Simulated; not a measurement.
Method: DFT PBE, scalar-relativistic, plane waves, PAW. All cells share a 420 eV cutoff and Γ-centred k meshes spaced at most about 0.3 Å⁻¹ (about 0.25 or finer for metals, 2π included). No spin polarisation.

These are static total energies at zero pressure.

Two forms of HfGa2As2 were relaxed alike.

A.

```
Hf Ga As
1.0
    -1.80998    1.80998    7.70490
     1.80998   -1.80998    7.70490
     1.80998    1.80998   -7.70490
Hf Ga As
1 2 2
Direct
  0.00000 0.00000 0.00000
  0.75000 0.25000 0.50000
  0.25000 0.75000 0.50000
  0.41253 0.41253 0.00000
  0.58747 0.58747 0.00000
```

B.

```
Hf Ga As
1.0
     3.79197    0.00000    0.00000
    -1.89598    3.28394    0.00000
     0.00000    0.00000    8.84389
Hf Ga As
1 2 2
Direct
  0.00000 0.00000 0.00000
  0.66667 0.33333 0.36819
  0.33333 0.66667 0.63181
  0.66667 0.33333 0.81355
  0.33333 0.66667 0.18645
```

Question: Which would you expect to be lower, and how large is the difference?

Answer: B is lower, by 181 meV/atom. A has space group I4/mmm (No. 139), 20.2 Å³/atom and no gap on its mesh; B has space group P-3m1 (No. 164), 22.0 Å³/atom and no gap. Counting As atoms around Ga and Hf (those within 1.25 times the shortest such distance or 1.15 times the sum of covalent radii, 1.27 where that leaves under three; the shortest distance is added where it exceeds 1.18 times the sum of covalent radii), A has Hf 8, Ga 4 from 3.1 Å and B has Hf 6, Ga 3. Both come from invented guesses. Shaken at random and relaxed again, B came back.

Weakly bound directions are ill-defined at this level, which has no dispersion term (P-3m1), and this can change margins and order among such cells. Spin–orbit coupling, which can matter for Hf, is left out. Cells without such a test can be saddle points.
